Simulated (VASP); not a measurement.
Here is a VASP 6.6.1 calculation.

Contents of INCAR:

```
SYSTEM = AlRh
PREC = Accurate ; ENCUT = 520
EDIFF = 1E-7 ; ISMEAR = 1
SIGMA = 0.1 ; LREAL = .FALSE.
LASPH = .TRUE. ; NELM = 80
ALGO = Fast ; ISIF = 2
LWAVE = .FALSE. ; LCHARG = .TRUE.
GGA = PS ; LVHAR = .TRUE.
```

File KPOINTS:

```
regular mesh
0
G
  14 14 14
  0 0 0
```

Contents of POSCAR:

```
AlRh                                    
1.0
    2.9717141341     -0.0000000000      0.0000000000
   -0.0000000000      2.9717141341     -0.0000000000
   -0.0000000000     -0.0000000000      2.9717141341
  Rh              Al            
     1     1
Direct
     0.0000000000000000    0.0000000000000000    0.0000000000000000
     0.5000000000000000    0.5000000000000000    0.5000000000000000
```

Potentials or basis: VASP PAW PBE potentials, release 64 (Rh_pv, Al).

Launch:

```bash
$ cat potpaw_PBE.64/Rh_pv/POTCAR potpaw_PBE.64/Al/POTCAR > POTCAR
$ mpirun -np 1 vasp_std > vasp.out
```

Task: Estimate the pressure.

Result: 0.1 GPa.

Task: What does it give for the band gap on the k mesh?

Result: None (metal or under the smearing width).

Caveat: the PAW data sets were made with another functional, which shifts forces and pressure a little.

Run time: the VASP run behind this (2 atoms in its input) needed 12 s (wall time) on one MPI rank of Intel Xeon 6975P-C (Granite Rapids). The host was shared, so the time is rough.
